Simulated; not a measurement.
Cu Kα1 powder pattern (kinematic, no thermal factors).
2θ (°) (relative intensity): 21.88 (30), 25.84 (71), 26.58 (14), 29.96 (29), 30.05 (64), 37.48 (21), 40.04 (57), 40.90 (100), 43.76 (2), 44.62 (13), 47.30 (5), 47.78 (34), 51.28 (24), 51.58 (53), 53.13 (5), 53.30 (30), 54.73 (14), 55.50 (3), 57.48 (18), 62.12 (2), 62.25 (9), 62.46 (3), 64.28 (1), 65.83 (5), 67.43 (8), 69.42 (8), 69.50 (3), 70.53 (2), 72.69 (17), 75.56 (10), 75.88 (3), 77.39 (7), 77.46 (9), 77.85 (2), 80.49 (16), 82.27 (3), 83.71 (7), 84.27 (12), 84.95 (8), 85.33 (5), 86.56 (15), 87.98 (6), 88.65 (9), 89.90 (1)

The pattern is computed from a structure relaxed with the program, DFT PBE, scalar-relativistic, plane waves, PAW. No spin polarisation. Its elements are Li, Si.

Q: Give the structure.

A: LiSi2.
Space group Cmcm (No. 63). a = 3.804 Å, b = 8.116 Å, c = 5.943 Å, α = 90.00°, β = 90.00°, γ = 90.00°
| atom | site | symmetry | x | y | z |
| --- | --- | --- | --- | --- | --- |
| Li | 4c | m2m | 0.0000 | 0.0417 | 0.2500 |
| Si | 8f | m.. | 0.0000 | 0.3411 | 0.0447 |

A pattern alone doesn't exclude other cells with like lines; this is the one computed.

The cell was found from a structure generator's guess, not taken from experiment.

Wall times with 6 atoms in the input, where recorded: PBE single point, 95 s; PBE cell relaxation, 4.3 min. They ran on one thread of Arm Neoverse V2. Launch command: `dft run input.yaml --threads 1 --pin off --max-ram 2048MiB --backend cpu --events-out ev --progress --plain --runs-dir out`. This isn't a like-for-like benchmark. The hosts were shared, and the program was a development build.
